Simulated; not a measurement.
# LaSi₂ in the ThSi2-type structure

**What was measured.** From a printed reference work, data compilation, original work of 1971, for a bulk crystal of LaSi2: lattice constant a 4.322 Å; lattice constant c 13.86 Å.

The results are compared with them further down.

The computed numbers are results of PBE, scalar-relativistic (no spin polarisation) in a plane-wave PAW code at 420 eV, Γ-centred 10×10×10 mesh, 0.05 eV Gaussian smearing. The datasets are the program's generated set soft_2.

```
CELL_PARAMETERS angstrom
-2.16565 2.16565 6.95534
2.16565 -2.16565 6.95534
2.16565 2.16565 -6.95534
ATOMIC_POSITIONS crystal
La 0.00000 0.00000 0.00000
La 0.75000 0.25000 0.50000
Si 0.41515 0.41515 0.00000
Si 0.16515 0.66515 0.50000
Si 0.33485 0.83485 0.50000
Si 0.58485 0.58485 0.00000
```

The compound is reported in the structure type of the start.

The cell above was scaled in volume, and shape and atoms were relaxed at each volume within its symmetry. Energies are counted from the cell above.

The cell is relaxed to zero pressure at this level.

```tsv
V (Å³/atom)	ΔE (meV/atom)	P from the stress (GPa)
20.551	17.94	5.01
20.877	9.29	3.50
21.312	2.28	1.67
21.747	0.00	0.02
22.182	1.96	-1.46
22.617	7.73	-2.79
23.269	22.76	-4.51
23.922	43.94	-5.87
```

Task: Do the energies and the pressures agree? Compare −ΔE/ΔV between neighbouring points (1 meV/Å³ = 0.1602 GPa) with the mean of their pressures.

Result: 
```
interval (Å³/atom)  −ΔE/ΔV (GPa)  mean P (GPa)
    20.55 to 20.88           4.2           4.3
    20.88 to 21.31           2.6           2.6
    21.31 to 21.75           0.8           0.8
    21.75 to 22.18          -0.7          -0.7
    22.18 to 22.62          -2.1          -2.1
    22.62 to 23.27          -3.7          -3.7
    23.27 to 23.92          -5.2          -5.2
```
They differ by 0.04 GPa at most.

Task: What do the two routes give for V0, B0 and B0′?

Result: A third-order Birch–Murnaghan fit of the energies: V0 = 21.75 Å³/atom, B0 = 78 GPa, B0′ = 4.7. A polynomial of P in ln V, with B = −dP/d ln V at P = 0: V0 = 21.75 Å³/atom, B0 = 78 GPa, B0′ = 4.4.

B0·V0 = 78.0 GPa × 21.75 Å³ = 10.59 eV/atom sets the scale: near the minimum ΔE ≈ ½ B0 V0 x², with x = V/V0 − 1, and a pressure of 0.8 GPa squeezes the volume by about 1 %. At the ends of the curve: x = −5.5 % predicts 16.1 meV/atom and the run gives 17.9; x = +10.0 % predicts 52.7 meV/atom and the run gives 43.9. Compression costs more and expansion less than the parabola says, since the crystal stiffens as it shrinks; B0′ measures that.

**Against experiment.** Measured lattice constant a of LaSi2: 4.322 Å (a printed reference work, data compilation, original work of 1971). This calculation gives 4.331 Å (+0.2 %). Measured lattice constant c of LaSi2: 13.86 Å (a printed reference work, data compilation, original work of 1971). This calculation gives 13.911 Å (+0.4 %). The calculation is for a static lattice, without zero-point motion or thermal expansion.

Scalar-relativistic only: spin–orbit splittings of the heavy atoms' levels are missing. The run is a metal.

Wall-clock times with 6 atoms in the input, where recorded: PBE fixed-volume relaxation (7 runs), 28 to 45 s each; PBE single point, 42 s. They ran on 4 threads of Intel Xeon Platinum 8488C (Sapphire Rapids). Launch command: `dft run input.yaml --threads 4 --pin off --max-ram 8192MiB --backend cpu --events-out ev --progress --plain --runs-dir out`. This isn't a like-for-like benchmark. The hosts were shared with other jobs. The program was a development build.
